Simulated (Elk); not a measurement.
## Turning relativity up and down in Re (bcc type)

```xyz
1
Lattice="-1.5301 1.5301 1.5301 1.5301 -1.5301 1.5301 1.5301 1.5301 -1.5301" Properties=species:S:1:pos:R:3 pbc="T T T"
Re    0.0000    0.0000    0.0000
```

The cell is a prototype at a set volume, not relaxed; it needn't be the stable phase.

Computed with Elk 11.2.3 (with local patches); functional LDA, scalar-relativistic. Settings: a Γ-centred 18×18×18 k mesh, Fermi–Dirac smearing of 0.082 eV, R·Kmax = 7.5, lmax = 8, sphere radii Re 2.38 bohr, no spin polarisation. Methods: all-electron APW+lo with Dirac cores.

Spin–orbit coupling is left out of the bands (the Dirac cores keep it), which matters for the heavy atoms. Elk's basis wasn't converged run by run.

The speed of light is multiplied by the factor in the first column at a fixed cell: 100 is the non-relativistic limit, and factors under 1 make relativity stronger than in nature. Core levels are depths below the Fermi level (valence top where gapped); d and s states are counted within 12 eV under the Fermi level.

| c/c0 | N(EF), interpolated DOS (states/eV/atom) | Re 4s (eV) | Re 4p splitting (eV) | centre of filled d (eV) | filled s in the sphere (e) | sphere electrons − Z, Re |
| --- | --- | --- | --- | --- | --- | --- |
| 0.85 | 1.00 | 643.7 | 112.60 | -3.80 | 0.47 | -2.159 |
| 1 | 1.05 | 593.2 | 73.11 | -3.72 | 0.40 | -2.136 |
| 1.15 | 1.10 | 565.6 | 51.92 | -3.66 | 0.37 | -2.117 |
| 1.5 | 1.15 | 534.2 | 28.30 | -3.59 | 0.33 | -2.086 |
| 100 | ? | 495.5 | 0.01 | -3.48 | 0.28 | ? |

Problem. What belongs in the row "100", column "N(EF), interpolated DOS (states/eV/atom)"?

Solution. 1.22.

Problem. Fill in "sphere electrons − Z, Re" for the row "100".

Solution. -2.039.

Cost: 5 timed runs behind this took 38 to 40 s of wall time each (median 39 s), on one thread of Arm Neoverse V1. Launch command: `OMP_NUM_THREADS=1 elk`. The hosts were shared, so the times are rough.
